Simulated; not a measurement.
Level of theory: DFT PBE, scalar-relativistic, plane waves, PAW. All cells share a 420 eV cutoff and Γ-centred k meshes spaced at most about 0.3 Å⁻¹ (about 0.25 or finer for metals, 2π included). No spin polarisation in the final relaxations.

Each of these unrelaxed guesses is relaxed in cell and atoms within its symmetry. A guess keeps its type if space group and coordination stay and the shape of the cell changes little (axis ratios within about 15 %, angles within 6°); the volume may change.

1. Si3C

Space group P-4m2 (No. 115). a = 3.457 Å, b = 3.457 Å, c = 4.888 Å, α = 90.00°, β = 90.00°, γ = 90.00°
```
atom  site  symmetry       x       y       z
  Si    2g      2mm. 0.5000  0.0000  0.7500
  Si    1b      -4m2  0.5000  0.5000  0.0000
   C    1d      -4m2  0.0000  0.0000  0.5000
```

2. ScB2P3

Space group R-3m:H (No. 166). a = 5.203 Å, b = 5.203 Å, c = 12.642 Å, α = 90.00°, β = 90.00°, γ = 120.00°
```csv
atom,site,symmetry,x,y,z
Sc,3b,-3m,0.3333,0.6667,0.1667
B,6c,3m,0.3333,0.6667,0.7911
P,9e,.2/m,0.5000,0.5000,0.0000
```

3. AlIn2N3

Space group I-4m2 (No. 119). a = 3.582 Å, b = 3.582 Å, c = 15.197 Å, α = 90.00°, β = 90.00°, γ = 90.00°
```csv
atom,site,symmetry,x,y,z
Al,2b,-4m2,0.5000,0.5000,0.0000
In,4e,2mm.,0.5000,0.5000,0.3333
N,4f,2mm.,0.5000,0.0000,0.4167
N,2c,-4m2,0.0000,0.5000,0.2500
```

4. ScSbTe4

Space group F-43m (No. 216). a = 8.782 Å, b = 8.782 Å, c = 8.782 Å, α = 90.00°, β = 90.00°, γ = 90.00°
```tsv
atom	site	symmetry	x	y	z
Sc	4c	-43m	0.2500	0.2500	0.2500
Sb	4a	-43m	0.0000	0.0000	0.0000
Te	16e	.3m	0.1259	0.3741	0.8741
```

5. Ga2GeO2

Space group P6/mmm (No. 191). a = 4.773 Å, b = 4.773 Å, c = 4.424 Å, α = 90.00°, β = 90.00°, γ = 120.00°
```csv
atom,site,symmetry,x,y,z
Ga,2d,-6m2,0.3333,0.6667,0.5000
Ge,1a,6/mmm,0.0000,0.0000,0.0000
O,2e,6mm,0.0000,0.0000,0.6986
```

Question: Which guesses survive the relaxation?

Answer: Guesses 1, 3 and 4 keep their type.

| guess | kept | start group | end group | V start (Å³/atom) | V end | b/a and c/a, end over start | nearest neighbours start | nearest neighbours end |
| --- | --- | --- | --- | --- | --- | --- | --- | --- |
| 1 | yes | P-4m2 | P-4m2 | 14.6 | 14.9 | 1.00, 1.03 | C 4, Si 4 | C 4, Si 4 |
| 2 | no | R-3m | R-3m | 16.5 | 14.5 | 1.00, 1.24 | B 16, P 6, Sc 6 | B 3, P 6, Sc 12 |
| 3 | yes | I-4m2 | I-4m2 | 16.2 | 14.0 | 1.00, 1.01 | Al 4, In 4, N 4 | Al 4, In 4, N 4 |
| 4 | yes | F-43m | F-43m | 28.2 | 29.4 | 1.00, 1.00 | Sb 16, Sc 16, Te 6 | Sb 16, Sc 16, Te 6 |
| 5 | no | P6/mmm | P6/mmm | 17.5 | 22.1 | 1.00, 1.67 | Ga 9, Ge 2, O 1 | Ga 3, Ge 2, O 1 |

Neighbours count within 15 % of an atom's shortest distance; end groups are read at 0.02 Å (0.05 Å in metals).

Weakly bound directions are ill-defined at this level, which has no dispersion term (Ga2GeO2 P6/mmm). These runs have no spin–orbit coupling, which can matter for Sb and Te. Cells relaxed within their symmetry can be saddle points.

Run times: 5 of the runs behind this (PBE cell relaxation; inputs of 4 to 6 atoms) took 2.1 to 5.1 min of wall time each (median 3.9 min), on one thread of Intel Xeon at 2.5 GHz (Skylake/Cascade Lake). Launch command: `dft run input.yaml --threads 1 --pin off --max-ram 2560MiB --backend cpu --events-out ev --progress --plain --runs-dir out`. The hosts were shared, so the times are rough. The program was a development build.
